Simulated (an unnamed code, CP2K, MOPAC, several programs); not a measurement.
Energy against volume for an ordered 4-atom cell of Mg2SO on the wurtzite lattice (P3m1), at fixed shape and fractional coordinates, computed by several methods (PBE and r2SCAN, where shown, with plane waves in the unnamed code); the cell shown is that of r2SCAN. With free coordinates or axes held, a curve is too stiff, and on another method's shape its minimum isn't the method's own volume. It is trigonal, P3m1 (No. 156); conventional cell a = 3.627 Å, c = 5.923 Å, 16.87 Å³ an atom. Around O lie 4 Mg at 1.95–2.15 Å; around S lie 4 Mg at 2.33–2.45 Å; around Mg lie 1 O at 1.95 Å and 3 S at 2.33 Å; around Mg lie 3 O at 2.15 Å and 1 S at 2.45 Å. No spin polarisation and no zero-point or thermal motion; the cell was built from a prototype and may be hypothetical. Energies count from each curve's lowest point; fits are third-order Birch-Murnaghan.

```cif
data_structure
_symmetry_space_group_name_H-M 'P3m1'
_symmetry_Int_Tables_number 156
_cell_length_a 3.6272
_cell_length_b 3.6272
_cell_length_c 5.9230
_cell_angle_alpha 90.000
_cell_angle_beta 90.000
_cell_angle_gamma 120.000
_cell_volume 67.48
loop_
_atom_site_label
_atom_site_type_symbol
_atom_site_symmetry_multiplicity
_atom_site_Wyckoff_symbol
_atom_site_fract_x
_atom_site_fract_y
_atom_site_fract_z
_atom_site_occupancy
O1 O 1 c 0.66667 0.33333 0.99986 1
S1 S 1 b 0.33333 0.66667 0.49662 1
Mg1 Mg 1 c 0.66667 0.33333 0.67017 1
Mg2 Mg 1 b 0.33333 0.66667 0.08335 1
```

PM7 (MOPAC), on the shape of the cell shown, as a cluster of 72 atoms at the zone centre:
```csv
V (Å³/atom),E (meV/atom)
14.847,9.36
15.859,0.00
16.871,36.28
17.883,103.94
18.896,209.85
```
The points scatter about the fit by more than 0.3 meV an atom, so no fit is quoted.

PBE/DZVP (CP2K), on the shape of the cell shown:

| V (Å³/atom) | E (meV/atom) |
| --- | --- |
| 14.847 | 139.23 |
| 15.859 | 51.10 |
| 16.871 | 7.92 |
| 17.883 | 0.00 |
| 18.896 | 15.38 |

The points scatter about the fit by more than 0.3 meV an atom, so no fit is quoted.

r2SCAN, on the shape of its own relaxed cell:
```tsv
V (Å³/atom)	E (meV/atom)
15.859	17.45
16.365	4.16
16.871	0.00
17.377	3.70
17.883	14.17
```
V₀ = 16.87 Å³ an atom and B₀ = 83 GPa.

Q: PBE, on the shape of its own relaxed cell, gives
```
V (Å³/atom)  E (meV/atom)
     16.238         16.41
     16.756          3.89
     17.275          0.00
     17.793          3.48
     18.311         13.27
```
What equilibrium volume and bulk modulus follow?

A: V₀ = 17.28 Å³ an atom and B₀ = 76 GPa.

Q: PBE/SZV (CP2K), on the shape of the cell shown, gives
```csv
V (Å³/atom),E (meV/atom)
14.847,148.73
15.859,64.40
16.871,17.80
17.883,0.00
18.896,0.13
```
This method gives a far smaller gap than DFT in a full basis, or none.
What equilibrium volume and bulk modulus follow?

A: V₀ = 18.34 Å³ an atom and B₀ = 47 GPa.

Wall times, where recorded: PBE single point in the unnamed code (5 runs, 4 atoms), 1.8 to 2.3 s each on 2 threads; r2SCAN single point in the unnamed code (5 runs, 4 atoms), 4.6 to 5.2 s each on 2 threads. They ran on Arm Neoverse V1. Each time covers all that its run computed. The hosts were shared with other jobs. The unnamed code was a development build.
